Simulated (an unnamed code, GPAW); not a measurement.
SiSnCl2: PBE in single-zeta orbitals, run from Python

These are simulated results from GPAW 26.7.0, not measurements. The cell was built from a prototype and was relaxed with r2SCAN in plane waves (unnamed code). It may be hypothetical. It is a single sheet, repeated along a and b, with vacuum along c. All runs are without spin polarisation.

In-plane lattice: a = 4.346 Å, b = 4.346 Å, γ = 120.0°; thickness between the outer nuclei 5.16 Å. Si has 1 Cl at 2.08 Å and 3 Sn at 2.62 Å; Sn has 1 Cl at 2.34 Å and 3 Si at 2.62 Å; Cl has 1 Si at 2.08 Å; Cl has 1 Sn at 2.34 Å.

The basis is minimal: single zeta, one radial function for each shell that the log's basis lists. It describes the filled bands fairly and the empty ones poorly.

run.py reads:

```python
import json
from ase import Atoms
from gpaw import GPAW, PW, FermiDirac

atoms = Atoms(['Si', 'Sn', 'Cl', 'Cl'],
              cell=[[4.345697, -0.0, 0.0], [-2.172848, 3.763484, 0.0], [0.0, 0.0, 34.100267]],
              scaled_positions=[[0.333333, 0.666667, 0.303905], [0.666667, 0.333333, 0.282143], [0.333333, 0.666667, 0.364945], [0.666667, 0.333333, 0.213648]],
              pbc=True)
calc = GPAW(mode='lcao', basis='sz(dzp)', h=0.2, xc='PBE', kpts={'size': (6, 6, 1), 'gamma': True},
            occupations=FermiDirac(0.02), maxiter=100, legacy_gpaw=True, txt='gpaw.txt')
atoms.calc = calc
res = {'energy': atoms.get_potential_energy(force_consistent=True)}
res['electrons'] = calc.get_number_of_electrons()
res['k'] = calc.get_ibz_k_points().tolist()
res['levels'] = [calc.get_eigenvalues(kpt=i).tolist() for i in range(len(res['k']))]
points = [[0.0, 0.0, 0.0], [0.5, 0.0, 0.0], [0.333333, 0.333333, 0.0]]
bands = calc.fixed_density(kpts=points, symmetry='off', txt='bands.txt')
res['points'] = [bands.get_eigenvalues(kpt=i).tolist() for i in range(len(points))]
json.dump(res, open('results.json', 'w'))
print('free energy (eV):', round(res['energy'], 5))
```

Command: `python run.py`.

The log gpaw.txt, trimmed of paths, versions and times, then the last line on the terminal. An iter line gives the energy in eV and the logarithms of the changes of orbitals (plane waves alone) and density (c: converged):

```
___ ___ ___ _ _ _
 |   |   |_  | | | |

 | | | | | . | | | |

 |__ |  _|___|_____|  26.7.0
 |___|_|

Input parameters:
  basis: sz(dzp)
  h: 0.2
  kpts: {gamma: True,
         size: (6, 6, 1)}
  maxiter: 100
  mode: lcao
  occupations: {fixmagmom: False,
                name: fermi-dirac,
                width: 0.02}
  xc: PBE

System changes: positions, numbers, cell, pbc, initial_charges, initial_magmoms

Initialize ...

species:
  Si:
    name:    Silicon
    Z:       14.0
    valence: 4
    core:    10
    charge:  0.0  # [|e|]
    compensation charges:
      type: gauss
      rc: 0.33  # [Å]
      lmax: 2
    cutoffs:
      filter: 1.86  # [Å]
      core: 2.06  # [Å]
    projectors
    | kind |    occ | energy [eV] | rcut [Å] |

    |------|--------|-------------|----------|

    |   3s |  2.000 |     -10.812 |    1.058 |

    |   3p |  2.000 |      -4.081 |    1.058 |

    |    s |        |      16.399 |    1.058 |

    |    p |        |      23.130 |    1.058 |

    |    d |        |       0.000 |    1.058 |

    LCAO basis set for Si:
      Name: sz(dzp)
      Number of radial functions: 2
      Number of spherical harmonics: 4
        l=0, rc=6.8594 Bohr: 3s-sz confined orbital
        l=1, rc=9.0625 Bohr: 3p-sz confined orbital
      Number of RI-basis functions 0

  Sn:
    name:    Tin
    Z:       50.0
    valence: 14
    core:    36
    charge:  0.0  # [|e|]
    compensation charges:
      type: gauss
      rc: 0.38  # [Å]
      lmax: 2
    cutoffs:
      filter: 2.23  # [Å]
      core: 2.35  # [Å]
    projectors
    | kind |    occ | energy [eV] | rcut [Å] |

    |------|--------|-------------|----------|

    |   5s |  2.000 |     -10.538 |    1.201 |

    |   5p |  2.000 |      -3.696 |    1.270 |

    |   4d | 10.000 |     -25.845 |    1.185 |

    |    s |        |      16.674 |    1.201 |

    |    p |        |      23.515 |    1.270 |

    |    d |        |       1.367 |    1.185 |

    LCAO basis set for Sn:
      Name: sz(dzp)
      Number of radial functions: 3
      Number of spherical harmonics: 9
        l=0, rc=7.1250 Bohr: 5s-sz confined orbital
        l=1, rc=9.5469 Bohr: 5p-sz confined orbital
        l=2, rc=4.0625 Bohr: 4d-sz confined orbital
      Number of RI-basis functions 0

  Cl:
    name:    Chlorine
    Z:       17.0
    valence: 7
    core:    10
    charge:  0.0  # [|e|]
    compensation charges:
      type: gauss
      rc: 0.25  # [Å]
      lmax: 2
    cutoffs:
      filter: 1.40  # [Å]
      core: 1.49  # [Å]
    projectors
    | kind |    occ | energy [eV] | rcut [Å] |

    |------|--------|-------------|----------|

    |   3s |  2.000 |     -20.689 |    0.794 |

    |   3p |  5.000 |      -8.594 |    0.794 |

    |    s |        |       6.523 |    0.794 |

    |    p |        |      18.617 |    0.794 |

    |    d |        |       0.000 |    0.794 |

    LCAO basis set for Cl:
      Name: sz(dzp)
      Number of radial functions: 2
      Number of spherical harmonics: 4
        l=0, rc=5.1719 Bohr: 3s-sz confined orbital
        l=1, rc=6.2656 Bohr: 3p-sz confined orbital
      Number of RI-basis functions 0

Reference energy: -201006.936349  # eV

Spin-paired calculation

Convergence criteria:
 Maximum [total energy] change in last 3 cyles: 0.0005 eV / valence electron
 Maximum integral of absolute [dens]ity change: 0.0001 electrons / valence electron
 Maximum integral of absolute [eigenst]ate change: 4e-08 eV^2 / valence electron
 Maximum number of scf [iter]ations: 100
 (Square brackets indicate name in SCF output, whereas a 'c' in
 the SCF output indicates the quantity has converged.)

Symmetries present (total): 1

  ( 1  0  0)
  ( 0  1  0)
  ( 0  0  1)

36 k-points: 6 x 6 x 1 Monkhorst-Pack grid + [1/12,1/12,0.000000]
20 k-points in the irreducible part of the Brillouin zone
       k-points in crystal coordinates                weights
   0:     0.00000000    0.00000000    0.00000000          1/36
   1:     0.00000000    0.16666667    0.00000000          2/36
   2:     0.00000000    0.33333333    0.00000000          2/36
   3:     0.00000000    0.50000000    0.00000000          1/36
   4:     0.16666667   -0.33333333    0.00000000          2/36
   5:     0.16666667   -0.16666667    0.00000000          2/36
   6:     0.16666667    0.00000000    0.00000000          2/36
   7:     0.16666667    0.16666667    0.00000000          2/36
   8:     0.16666667    0.33333333    0.00000000          2/36
   9:     0.16666667    0.50000000    0.00000000          2/36
          ...
  19:     0.50000000    0.50000000    0.00000000          1/36

Wave functions: LCAO
  Diagonalizer: Serial LAPACK
  Atomic Correction: dense with blas
  Data-type: complex

Occupation numbers: Fermi-Dirac:
  width: 0.0200  # eV

Eigensolver
   LCAO using direct dense diagonalizer

Densities:
  Coarse grid: 20*20*172 grid
  Fine grid: 40*40*344 grid
  Total Charge: 0.000000

Density mixing:
  Method: separate
  Backend: msr1
  Linear mixing parameter: 0.05
  old densities: 10
  Width of damping distribution: 1.1
  Damping of long wavelength oscillations: 20

Hamiltonian:
  XC and Coulomb potentials evaluated on a 40*40*344 grid
  Using the PBE Exchange-Correlation functional
  Interpolation: tri-quintic (5. degree polynomial)
  Poisson solver: FastPoissonSolver using
    Stencil: 8*3+1=25 point O(h^6) finite-difference Laplacian
    FFT axes: [np.int64(0), np.int64(1), np.int64(2)]
    FST axes: []

XC parameters: PBE with 2 nearest neighbor stencil

Total number of cores used: 1

Number of atoms: 4
Number of atomic orbitals: 21
Number of bands in calculation: 21
Number of valence electrons: 32
Bands to converge: occupied
Positions:
   0 Si    -0.000002    2.508991   10.363242    ( 0.0000,  0.0000,  0.0000)
   1 Sn     2.172851    1.254493    9.621152    ( 0.0000,  0.0000,  0.0000)
   2 Cl    -0.000002    2.508991   12.444722    ( 0.0000,  0.0000,  0.0000)
   3 Cl     2.172851    1.254493    7.285454    ( 0.0000,  0.0000,  0.0000)

Unit cell:
           periodic     x           y           z      points  spacing
  1. axis:    yes    4.345697   -0.000000    0.000000    20     0.1882
  2. axis:    yes   -2.172848    3.763484    0.000000    20     0.1882
  3. axis:    yes    0.000000    0.000000   34.100267   172     0.1983

  Lengths:   4.345697   4.345697  34.100267
  Angles:   90.000000  90.000000 119.999994

Effective grid spacing dv^(1/3) = 0.2009

iter:   1   -11.215435        c
iter:   2   -10.987246        c -1.17
iter:   3   -10.088790        c -1.21
iter:   4   -10.043675        c -1.81
iter:   5   -10.034524        c -2.11
iter:   6   -10.033085c       c -2.70
iter:   7   -10.032993c       c -2.92
iter:   8   -10.032840c       c -3.18
iter:   9   -10.032814c       c -3.62
iter:  10   -10.032814c       c -4.60c

Converged after 10 iterations.

Energy contributions relative to reference atoms: (reference = -201006.936349)

Kinetic:        +80.061343
Potential:      -70.818618
External:        +0.000000
XC:             -19.694844
Entropy (-ST):   -0.000006
Local:           +0.419307
SIC:             +0.000000
--------------------------
Free energy:    -10.032817
Extrapolated:   -10.032814

Showing only first 2 kpts
 Kpt  Band  Eigenvalues  Occupancy
  0    14     -4.77619    1.99974
  0    15     -4.77577    1.99974
  0    16     -4.43174    0.00052
  0    17     -2.42902    0.00000

  1    14     -5.64104    2.00000
  1    15     -4.99137    2.00000
  1    16     -3.05274    0.00000
  1    17     -2.22199    0.00000

Fermi level: -4.59693

Gap: 0.344 eV
Transition (v -> c):
  (s=0, k=0, n=15, [0.00, 0.00, 0.00]) -> (s=0, k=0, n=16, [0.00, 0.00, 0.00])
No difference between direct/indirect transitions

free energy (eV): -10.03282
```

The gap in the log is over the mesh alone; results.json adds the listed points. PBE in single-zeta orbitals gives a gap of 0.34 eV. On the same cell, plane-wave PBE (unnamed code, 12×12×1 k points and the special points) gives a gap of 0.71 eV and r2SCAN a gap of 0.96 eV; on shared hosts these took about 35 and 78 core-seconds on the 4-atom cell. Spin-orbit coupling, left out in all these runs, can cut or reorder the gap by tenths of an eV, up to about 1 eV with Pb or Bi.

Spin-orbit coupling is left out, which matters wherever the heavy atoms make up the band edges.
